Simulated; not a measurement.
The elements of this relaxed trial crystal are hidden behind letters.

```
lattice vectors (Å)
   3.5482    2.0486    2.9880
  -3.5482    2.0486    2.9880
   0.0000   -4.0971    2.9880
fractional positions
X 0.5000 0.0000 0.0000
X 0.0000 0.5000 0.0000
X 0.0000 0.0000 0.5000
Z 0.5000 0.5000 0.5000
Q 0.8177 0.3506 0.6617
Q 0.1484 0.1484 0.1484
Q 0.6617 0.8177 0.3506
Q 0.3506 0.6617 0.8177
Q 0.1823 0.6494 0.3383
Q 0.8516 0.8516 0.8516
Q 0.3383 0.1823 0.6494
Q 0.6494 0.3383 0.1823
```

Level of theory: DFT PBE, scalar-relativistic, plane waves, PAW. Settings of the last relaxation (12-atom cell): 420 eV, 6×6×6 k points, Gaussian smearing of 0.02 eV, no spin polarisation.

```
Space group                               : R-3 (No. 148)
Conventional cell                         : a = 7.096 Å, c = 8.964 Å
Volume per atom                           : 10.86 Å³
Density                                   : 7.09 g/cm³
Energy over the elements                  : −1.469 eV/atom
Gap on the 6×6×6 mesh of the 12-atom cell : 0.60 eV
```

Energies are uncorrected and count from the elements' standard states at the same level.

Question: X is a p-block element of period 5, Z is a p-block element of period 4 and Q is a p-block element of period 2. Which elements are they?

Answer: X = Sn, Z = Ge, Q = O, so the formula is Sn3GeO8. Density times volume gives a mean mass of 7.09 × 10.86/1.6605 = 46.4 u per atom, and this set has 46.4 u. Around Sn lie 6 O at 2.06–2.16 Å; Ge is surrounded by 6 O at 1.95 Å; around O on a site of symmetry 1 lie 1 Ge at 1.95 Å and 2 Sn at 2.13–2.16 Å; 1 more site not described. Other sets within the hints have nearly the same mass, so mass alone doesn't settle it; this one was computed.

Kohn–Sham gaps at this level usually fall short of measured ones. A later test with randomly moved atoms came back to the same energy, though modes that don't fit the test's cell weren't probed.

Wall-clock times with 12 atoms in the input, where recorded: PBE single point, 9.4 s; PBE cell relaxation (2 runs), 54 to 95 s each. They ran on one thread of Arm Neoverse V2. Launch command: `dft run input.yaml --threads 1 --pin off --max-ram 2560MiB --backend cpu --events-out ev --progress --plain --runs-dir out`. Each time covers all that its run computed. The hosts were shared, and the program was a development build.
